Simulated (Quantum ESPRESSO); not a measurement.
# CdS (Hawleyite): modes at Γ and the response to a field, part 3 of 4

Aim: the zone-centre modes of CdS (Hawleyite).

Quantum ESPRESSO 7.5; DFT LDA, scalar-relativistic, plane waves, PseudoDojo norm-conserving pseudopotentials.

So far. Step 6 (Modes with the sum rule): The rule moves no optical mode by more than 0.1 cm⁻¹. Step 7 (Modes along a direction of q (1 0 0)): The field moves one mode, from 244 to 292 cm⁻¹; the others stay.

**9. Linear response at Γ, volume × 0.94**

It starts from a fresh copy of the ground state of step 8.

The input, ph.in:

```
phonons
&inputph
   prefix = 'x'
   outdir = './tmp'
   fildyn = 's.dyn'
   tr2_ph = 1.0d-18
   epsil = .true.
/
0.000000000000 0.000000000000 0.000000000000
```

Launch:

```bash
> OMP_NUM_THREADS=1 mpirun -n 4 ph.x -nk 4 -in ph.in > ph.out
```

The log of the run:

```text
[banners, grids, parts of the stress and lines that vanish by symmetry left out]
[banner, memory and clock lines left out]
Program PHONON v.7.5

     ./tmp/x.save/

     IMPORTANT: XC functional enforced from input :
     Exchange-correlation= PW
                           (   1   4   0   0   0   0   0)
     Any further DFT definition will be discarded
     Please, verify this is what you really want

     G-vector sticks info

     Reading collected, re-writing distributed wavefunctions in ./tmp/

     Number and degeneracy of irreps per q-point
       N         xq(1)         xq(2)         xq(3)   N irreps
       1   0.000000000   0.000000000   0.000000000       2
        3   3

     Calculation of q =    0.0000000   0.0000000   0.0000000

     phonons

     bravais-lattice index     =            2
     lattice parameter (alat)  =      10.6620  a.u.
     unit-cell volume          =     303.0063 (a.u.)^3
     number of atoms/cell      =            2
     number of atomic types    =            2
     kinetic-energy cut-off    =     112.0000  Ry
     charge density cut-off    =     448.0000  Ry
     convergence threshold     =      1.0E-18
     beta                      =       0.7000
     number of iterations used =            4
     Exchange-correlation= PW
                           (   1   4   0   0   0   0   0)

     celldm(1)=   10.66196  celldm(2)=    0.00000  celldm(3)=    0.00000
     celldm(4)=    0.00000  celldm(5)=    0.00000  celldm(6)=    0.00000

     crystal axes: (cart. coord. in units of alat)
               a(1) = ( -0.5000  0.0000  0.5000 )
               a(2) = (  0.0000  0.5000  0.5000 )
               a(3) = ( -0.5000  0.5000  0.0000 )

     reciprocal axes: (cart. coord. in units 2 pi/alat)
               b(1) = ( -1.0000 -1.0000  1.0000 )
               b(2) = (  1.0000  1.0000  1.0000 )
               b(3) = ( -1.0000  1.0000 -1.0000 )

     Atoms inside the unit cell:

     Cartesian axes

     site n.  atom      mass           positions (alat units)
        1  Cd    112.4140   tau(    1) = (    0.00000    0.00000    0.00000  )
        2  S      32.0600   tau(    2) = (   -0.25000    0.25000    0.25000  )

     Computing dynamical matrix for
                    q = (   0.0000000   0.0000000   0.0000000 )

     25 Sym.Ops. (with q -> -q+G )

     G cutoff = 1290.0088  (  48455 G-vectors)     FFT grid: ( 54, 54, 54)
     number of k points=    29
                       cart. coord. in units 2pi/alat
        k(    1) = (   0.0000000   0.0000000   0.0000000), wk =   0.0039062
        k(    2) = (  -0.1250000   0.1250000  -0.1250000), wk =   0.0312500
        k(    3) = (  -0.2500000   0.2500000  -0.2500000), wk =   0.0312500
        [... further k-points left out ...]

     PseudoPot. # 1 for Cd read from file:
     ./pseudo/Cd.upf
     Pseudo is Norm-conserving + core correction, Zval = 20.0
     Using radial grid of 1336 points,  6 beta functions with:
                l(1) =   0
                l(2) =   0
                l(3) =   1
                l(4) =   1
                l(5) =   2
                l(6) =   2

     PseudoPot. # 2 for S  read from file:
     ./pseudo/S.upf
     Pseudo is Norm-conserving + core correction, Zval =  6.0
     Using radial grid of 1132 points,  6 beta functions with:
                l(1) =   0
                l(2) =   0
                l(3) =   1
                l(4) =   1
                l(5) =   2
                l(6) =   2

     Mode symmetry, T_d (-43m)  point group:

     Electric field:
     Dielectric constant
     Born effective charges as d Force / d E

     Atomic displacements:
     There are    2 irreducible representations

     Representation     1      3 modes -  To be done

     Representation     2      3 modes -  To be done

     Alpha used in Ewald sum =   2.8000

     Electric Fields Calculation

      iter #   1   av.it.:   8.8
      thresh= 1.000E-02 alpha_mix =  0.700 |ddv_scf|^2 =  4.075E-08

      iter #   2   av.it.:  18.2
      thresh= 2.019E-05 alpha_mix =  0.700 |ddv_scf|^2 =  4.167E-09

      iter #   3   av.it.:  17.7
      thresh= 6.455E-06 alpha_mix =  0.700 |ddv_scf|^2 =  5.161E-11

      iter #   4   av.it.:  18.0
      thresh= 7.184E-07 alpha_mix =  0.700 |ddv_scf|^2 =  1.937E-12

      iter #   5   av.it.:  18.4
      thresh= 1.392E-07 alpha_mix =  0.700 |ddv_scf|^2 =  1.071E-13

      iter #   6   av.it.:  18.2
      thresh= 3.273E-08 alpha_mix =  0.700 |ddv_scf|^2 =  1.261E-15

      iter #   7   av.it.:  18.1
      thresh= 3.552E-09 alpha_mix =  0.700 |ddv_scf|^2 =  9.119E-18

      iter #   8   av.it.:  19.1
      thresh= 3.020E-10 alpha_mix =  0.700 |ddv_scf|^2 =  1.097E-19

     End of electric fields calculation

          Dielectric constant in cartesian axis

          (       7.205905614      -0.000000000       0.000000000 )
          (      -0.000000000       7.205905614       0.000000000 )
          (       0.000000000      -0.000000000       7.205905614 )

          Effective charges (d Force / dE) in cartesian axis without acoustic sum rule applied (asr)

           atom    1  Cd    Mean Z*:        2.07857
      Ex  (        2.07857       -0.00000       -0.00000 )
      Ey  (       -0.00000        2.07857        0.00000 )
      Ez  (       -0.00000        0.00000        2.07857 )
           atom    2  S     Mean Z*:       -2.10557
      Ex  (       -2.10557       -0.00000       -0.00000 )
      Ey  (       -0.00000       -2.10557       -0.00000 )
      Ez  (        0.00000       -0.00000       -2.10557 )

          Effective charges Sum: Mean:       -0.02700
             -0.02700       -0.00000       -0.00000
             -0.00000       -0.02700        0.00000
             -0.00000        0.00000       -0.02700

          Effective charges (d Force / dE) in cartesian axis with asr applied:
           atom    1  Cd    Mean Z*:        2.09207
      E*x (        2.09207       -0.00000       -0.00000 )
      E*y (       -0.00000        2.09207        0.00000 )
      E*z (       -0.00000        0.00000        2.09207 )
           atom    2  S     Mean Z*:       -2.09207
      E*x (       -2.09207        0.00000        0.00000 )
      E*y (        0.00000       -2.09207       -0.00000 )
      E*z (        0.00000       -0.00000       -2.09207 )

     Representation #   1 modes #   1   2   3

     Self-consistent Calculation

      iter #   1   av.it.:   8.7
      thresh= 1.000E-02 alpha_mix =  0.700 |ddv_scf|^2 =  7.190E-08

      iter #   2   av.it.:  18.2
      thresh= 2.681E-05 alpha_mix =  0.700 |ddv_scf|^2 =  9.643E-09

      iter #   3   av.it.:  17.9
      thresh= 9.820E-06 alpha_mix =  0.700 |ddv_scf|^2 =  7.750E-11

      iter #   4   av.it.:  17.9
      thresh= 8.803E-07 alpha_mix =  0.700 |ddv_scf|^2 =  1.004E-12

      iter #   5   av.it.:  18.4
      thresh= 1.002E-07 alpha_mix =  0.700 |ddv_scf|^2 =  5.869E-14

      iter #   6   av.it.:  18.5
      thresh= 2.423E-08 alpha_mix =  0.700 |ddv_scf|^2 =  3.393E-16

[...]
End of self-consistent calculation

     Convergence has been achieved

     Representation #   2 modes #   4   5   6

     Self-consistent Calculation

[...]
iter #   2   av.it.:  19.1
      thresh= 1.989E-04 alpha_mix =  0.700 |ddv_scf|^2 =  5.828E-07

      iter #   3   av.it.:  18.6
      thresh= 7.634E-05 alpha_mix =  0.700 |ddv_scf|^2 =  1.221E-09

      iter #   4   av.it.:  19.0
      thresh= 3.495E-06 alpha_mix =  0.700 |ddv_scf|^2 =  1.107E-10

      iter #   5   av.it.:  19.1
      thresh= 1.052E-06 alpha_mix =  0.700 |ddv_scf|^2 =  2.617E-13

      iter #   6   av.it.:  19.3
      thresh= 5.115E-08 alpha_mix =  0.700 |ddv_scf|^2 =  2.043E-15

      iter #   7   av.it.:  18.9
      thresh= 4.520E-09 alpha_mix =  0.700 |ddv_scf|^2 =  6.551E-17

      iter #   8   av.it.:  18.8
      thresh= 8.094E-10 alpha_mix =  0.700 |ddv_scf|^2 =  4.263E-19

     End of self-consistent calculation

     Convergence has been achieved

     Number of q in the star =    1
     List of q in the star:
          1   0.000000000   0.000000000   0.000000000

          Dielectric constant in cartesian axis

          (       7.205905614      -0.000000000       0.000000000 )
          (      -0.000000000       7.205905614       0.000000000 )
          (       0.000000000      -0.000000000       7.205905614 )

          Effective charges (d Force / dE) in cartesian axis without acoustic sum rule applied (asr)

           atom    1  Cd    Mean Z*:        2.07857
      Ex  (        2.07857       -0.00000       -0.00000 )
      Ey  (       -0.00000        2.07857        0.00000 )
      Ez  (       -0.00000        0.00000        2.07857 )
           atom    2  S     Mean Z*:       -2.10557
      Ex  (       -2.10557       -0.00000       -0.00000 )
      Ey  (       -0.00000       -2.10557       -0.00000 )
      Ez  (        0.00000       -0.00000       -2.10557 )

          Effective charges Sum: Mean:       -0.02700
             -0.02700       -0.00000       -0.00000
             -0.00000       -0.02700        0.00000
             -0.00000        0.00000       -0.02700

          Effective charges (d Force / dE) in cartesian axis with asr applied:
           atom    1  Cd    Mean Z*:        2.09207
      E*x (        2.09207       -0.00000       -0.00000 )
      E*y (       -0.00000        2.09207        0.00000 )
      E*z (       -0.00000        0.00000        2.09207 )
           atom    2  S     Mean Z*:       -2.09207
      E*x (       -2.09207        0.00000        0.00000 )
      E*y (        0.00000       -2.09207       -0.00000 )
      E*z (        0.00000       -0.00000       -2.09207 )

     Diagonalizing the dynamical matrix

     q = (    0.000000000   0.000000000   0.000000000 )

 **************************************************************************
     freq (    1) =      -0.014483 [THz] =      -0.483094 [cm-1]
     freq (    2) =      -0.014483 [THz] =      -0.483094 [cm-1]
     freq (    3) =      -0.014483 [THz] =      -0.483094 [cm-1]
     freq (    4) =       8.151337 [THz] =     271.899322 [cm-1]
     freq (    5) =       8.151337 [THz] =     271.899322 [cm-1]
     freq (    6) =       8.151337 [THz] =     271.899322 [cm-1]
 **************************************************************************

     Mode symmetry, T_d (-43m)  point group:

     freq (   1-   3) =         -0.5  [cm-1]   --> T_2  G_15 P_4   I+R
     freq (   4-   6) =        271.9  [cm-1]   --> T_2  G_15 P_4   I+R
```

Elapsed: 11 min, on 4 MPI ranks of Arm Neoverse V1, shared host; 44 min of CPU time.

Numbers from this step:

```yaml
miss_of_the_charge_sum_rule: 0.02700 e
largest_acoustic_frequency_at_the_zone_centre_before_the_sum_rule: -0.48 cm⁻¹
highest_optical_zone_centre_mode_no_lo_to_term: 271.9 cm⁻¹
lowest_optical_zone_centre_mode: 271.9 cm⁻¹
mean_high_frequency_dielectric_constant: 7.206
largest_born_charge_in_size_third_of_the_trace: 2.106 e
```

Born charge (rows field, columns displacement), before the sum rule (e), principal values of the symmetric part by kind of site:

```tsv
atom	atoms with these values	low	middle	high	mean
Cd1	1	2.08	2.08	2.08	2.08
S2	1	-2.11	-2.11	-2.11	-2.11
```

In full for S2:

```
-2.11  0.00  0.00
 0.00 -2.11  0.00
 0.00  0.00 -2.11
```

High-frequency dielectric tensor:

```
7.21 0.00 0.00
0.00 7.21 0.00
0.00 0.00 7.21
```

The highest optical mode without the LO-TO term lies at 271.9 cm⁻¹.

**10. Self-consistent run for the response, volume × 0.97**

The input, scf.in:

```
&control
   calculation = 'scf'
   prefix = 'x'
   outdir = './tmp'
   pseudo_dir = './pseudo'
   tprnfor = .true.
   tstress = .true.
/
&system
   ibrav = 2
   celldm(1) = 10.77420317
   nat = 2
   ntyp = 2
   ecutwfc = 112.0
   occupations = 'fixed'
   nbnd = 15
/
&electrons
   conv_thr = 1.0d-12
   mixing_beta = 0.7
   electron_maxstep = 100
/
ATOMIC_SPECIES
 Cd    112.4140  Cd.upf
 S      32.0600  S.upf
ATOMIC_POSITIONS crystal
 Cd     0.000000000   0.000000000   0.000000000
 S      0.250000000   0.250000000   0.250000000
K_POINTS automatic
 8 8 8 0 0 0
```

Launch:

```bash
> OMP_NUM_THREADS=1 mpirun -n 4 pw.x -nk 4 -in scf.in > scf.out
```

The log of the run:

```text
[banners, grids, parts of the stress and lines that vanish by symmetry left out]
[banner, memory and clock lines left out]
Program PWSCF v.7.5

[...]
kinetic-energy cutoff     =     112.0000  Ry
     charge density cutoff     =     448.0000  Ry
     scf convergence threshold =      1.0E-12
[...]
Exchange-correlation= SLA  PW   NOGX NOGC
                           (   1   4   0   0   0   0   0)
[...]
24 Sym. Ops. (no inversion) found
[...]
number of k points=    29
[...]
End of self-consistent calculation
[...]
highest occupied, lowest unoccupied level (ev):     7.7220    8.7264
!    total energy              =    -372.77702475 Ry
[...]
convergence has been achieved in  11 iterations
[...]
atom    1 type  1   force =     0.00000000   -0.00000000    0.00000000
     atom    2 type  2   force =     0.00000000    0.00000000    0.00000000
     Total force =     0.000000     Total SCF correction =     0.000000
[...]
total   stress  (Ry/bohr**3)                   (kbar)     P=       22.23
[...]
XML data file, charge density, pseudopotentials, collected wavefunctions
```

It took 23 s on 4 MPI ranks; 90 s of CPU time.

Read from the output:

```yaml
volume_per_atom: 23.17 Å³
pressure: 2.223 GPa
gap_on_the_k_mesh: 1.004 eV
```

**11. Zone-centre response, volume × 0.97**

It starts from a fresh copy of the ground state of step 10.

ph.in is that of step 9.

Launch:

```bash
> OMP_NUM_THREADS=1 mpirun -n 4 ph.x -nk 4 -in ph.in > ph.out
```

The log of the run:

```text
[banners, grids, parts of the stress and lines that vanish by symmetry left out]
[banner, memory and clock lines left out]
Program PHONON v.7.5

[...]
Exchange-correlation= PW
                           (   1   4   0   0   0   0   0)
[...]
kinetic-energy cut-off    =     112.0000  Ry
     charge density cut-off    =     448.0000  Ry
     convergence threshold     =      1.0E-18
[...]
Exchange-correlation= PW
                           (   1   4   0   0   0   0   0)
[...]
q = (   0.0000000   0.0000000   0.0000000 )
     25 Sym.Ops. (with q -> -q+G )
     G cutoff = 1317.3119  (  50237 G-vectors)     FFT grid: ( 54, 54, 54)
     number of k points=    29
[...]
Mode symmetry, T_d (-43m)  point group:
[...]
Dielectric constant
[...]
End of electric fields calculation
          Dielectric constant in cartesian axis
          (       7.359348915      -0.000000000       0.000000000 )
[...]
Ey  (        0.00000        2.11989       -0.00000 )
      Ez  (        0.00000       -0.00000        2.11989 )
           atom    2  S     Mean Z*:       -2.14775
      Ex  (       -2.14775        0.00000       -0.00000 )
      Ey  (        0.00000       -2.14775       -0.00000 )
      Ez  (       -0.00000       -0.00000       -2.14775 )
          Effective charges Sum: Mean:       -0.02786
[...]
Effective charges (d Force / dE) in cartesian axis with asr applied:
           atom    1  Cd    Mean Z*:        2.13382
[...]
atom    2  S     Mean Z*:       -2.13382
[...]
q = (    0.000000000   0.000000000   0.000000000 )
[...]
freq (    1) =       0.018973 [THz] =       0.632879 [cm-1]
     freq (    2) =       0.018973 [THz] =       0.632879 [cm-1]
     freq (    3) =       0.018973 [THz] =       0.632879 [cm-1]
     freq (    4) =       7.719734 [THz] =     257.502613 [cm-1]
     freq (    5) =       7.719734 [THz] =     257.502613 [cm-1]
     freq (    6) =       7.719734 [THz] =     257.502613 [cm-1]
[...]
Mode symmetry, T_d (-43m)  point group:
     freq (   1-   3) =          0.6  [cm-1]   --> T_2  G_15 P_4   I+R
     freq (   4-   6) =        257.5  [cm-1]   --> T_2  G_15 P_4   I+R
```

Elapsed: 11 min, on 4 MPI ranks.

Numbers from this step:

| Property | Result |
| --- | --- |
| miss of the charge sum rule | 0.02786 e |
| largest acoustic frequency at the zone centre before the sum rule | 0.63 cm⁻¹ |
| highest optical zone-centre mode (no LO-TO term) | 257.5 cm⁻¹ |
| lowest optical zone-centre mode | 257.5 cm⁻¹ |
| mean high-frequency dielectric constant | 7.359 |
| largest Born charge in size (third of the trace) | 2.148 e |

Born charge (rows field, columns displacement), before the sum rule (e), principal values of the symmetric part by kind of site:

```tsv
atom	atoms with these values	low	middle	high	mean
Cd1	1	2.12	2.12	2.12	2.12
S2	1	-2.15	-2.15	-2.15	-2.15
```

In full for S2:

```
-2.15  0.00  0.00
 0.00 -2.15  0.00
 0.00  0.00 -2.15
```

The highest optical mode without the LO-TO term lies at 257.5 cm⁻¹, -14.4 from the run before.

**12. Self-consistent run for the response, volume × 1.03**

scf.in, as its differences from that of step 10:

```diff
@@ -10,3 +10,3 @@
    ibrav = 2
-   celldm(1) = 10.77420317
+   celldm(1) = 10.9919225
    nat = 2
```

Launch:

```bash
> OMP_NUM_THREADS=1 mpirun -n 4 pw.x -nk 4 -in scf.in > scf.out
```

The log of the run:

```text
[banners, grids, parts of the stress and lines that vanish by symmetry left out]
[banner, memory and clock lines left out]
Program PWSCF v.7.5

[...]
kinetic-energy cutoff     =     112.0000  Ry
     charge density cutoff     =     448.0000  Ry
     scf convergence threshold =      1.0E-12
[...]
Exchange-correlation= SLA  PW   NOGX NOGC
                           (   1   4   0   0   0   0   0)
[...]
24 Sym. Ops. (no inversion) found
[...]
number of k points=    29
[...]
End of self-consistent calculation
[...]
highest occupied, lowest unoccupied level (ev):     6.8236    7.7036
!    total energy              =    -372.77710810 Ry
[...]
convergence has been achieved in  11 iterations
[...]
atom    1 type  1   force =     0.00000000    0.00000000    0.00000000
     atom    2 type  2   force =    -0.00000000   -0.00000000    0.00000000
     Total force =     0.000000     Total SCF correction =     0.000000
[...]
total   stress  (Ry/bohr**3)                   (kbar)     P=      -18.75
[...]
XML data file, charge density, pseudopotentials, collected wavefunctions
```

The job ended after 23 s (4 MPI ranks).

Read from the output:

| Quantity | Value |
| --- | --- |
| volume per atom | 24.60 Å³ |
| pressure | -1.875 GPa |
| gap on the k-mesh | 0.8800 eV |

**13. Zone-centre response, volume × 1.03**

It starts from a fresh copy of the ground state of step 12.

ph.in is that of step 11.

Launch:

```bash
> OMP_NUM_THREADS=1 mpirun -n 4 ph.x -nk 4 -in ph.in > ph.out
```

The log of the run:

```text
[banners, grids, parts of the stress and lines that vanish by symmetry left out]
[banner, memory and clock lines left out]
Program PHONON v.7.5

[...]
Exchange-correlation= PW
                           (   1   4   0   0   0   0   0)
[...]
kinetic-energy cut-off    =     112.0000  Ry
     charge density cut-off    =     448.0000  Ry
     convergence threshold     =      1.0E-18
[...]
Exchange-correlation= PW
                           (   1   4   0   0   0   0   0)
[...]
q = (   0.0000000   0.0000000   0.0000000 )
     25 Sym.Ops. (with q -> -q+G )
     G cutoff = 1371.0888  (  53377 G-vectors)     FFT grid: ( 54, 54, 54)
     number of k points=    29
[...]
Mode symmetry, T_d (-43m)  point group:
[...]
Dielectric constant
[...]
End of electric fields calculation
          Dielectric constant in cartesian axis
          (       7.810049393       0.000000000      -0.000000000 )
[...]
Ey  (        0.00000        2.19862       -0.00000 )
      Ez  (        0.00000        0.00000        2.19862 )
           atom    2  S     Mean Z*:       -2.22901
      Ex  (       -2.22901        0.00000        0.00000 )
      Ey  (        0.00000       -2.22901       -0.00000 )
      Ez  (        0.00000       -0.00000       -2.22901 )
          Effective charges Sum: Mean:       -0.03040
[...]
Effective charges (d Force / dE) in cartesian axis with asr applied:
           atom    1  Cd    Mean Z*:        2.21381
[...]
atom    2  S     Mean Z*:       -2.21381
[...]
q = (    0.000000000   0.000000000   0.000000000 )
[...]
freq (    1) =       0.024377 [THz] =       0.813136 [cm-1]
     freq (    2) =       0.024377 [THz] =       0.813136 [cm-1]
     freq (    3) =       0.024377 [THz] =       0.813136 [cm-1]
     freq (    4) =       6.925708 [THz] =     231.016743 [cm-1]
     freq (    5) =       6.925708 [THz] =     231.016743 [cm-1]
     freq (    6) =       6.925708 [THz] =     231.016743 [cm-1]
[...]
Mode symmetry, T_d (-43m)  point group:
     freq (   1-   3) =          0.8  [cm-1]   --> T_2  G_15 P_4   I+R
     freq (   4-   6) =        231.0  [cm-1]   --> T_2  G_15 P_4   I+R
```

Elapsed: 11 min, on 4 MPI ranks.

Read from the output:

```
miss of the charge sum rule                                       : 0.03039 e
largest acoustic frequency at the zone centre before the sum rule : 0.81 cm⁻¹
highest optical zone-centre mode (no LO-TO term)                  : 231.0 cm⁻¹
lowest optical zone-centre mode                                   : 231.0 cm⁻¹
mean high-frequency dielectric constant                           : 7.81
largest Born charge in size (third of the trace)                  : 2.229 e
```

Born charge (rows field, columns displacement), before the sum rule (e), principal values of the symmetric part by kind of site:

```tsv
atom	atoms with these values	low	middle	high	mean
Cd1	1	2.20	2.20	2.20	2.20
S2	1	-2.23	-2.23	-2.23	-2.23
```

In full for Cd1:

```
2.20 0.00 0.00
0.00 2.20 0.00
0.00 0.00 2.20
```

The highest optical mode without the LO-TO term lies at 231.0 cm⁻¹, -26.5 from the run before.

(Continued in part 4 of 4.)

[Host names and launcher messages were left out of these logs when they were recorded.]

[Logs are printed without paths, hosts, clocks, repeated set-up lines and the standing remarks that a program may print on its own settings, such as how far it seeks lower states.]

[Hosts, paths, dates, database ids (printed as entryN), source tags and the programs' standing remarks are cut or masked in the printed files.]
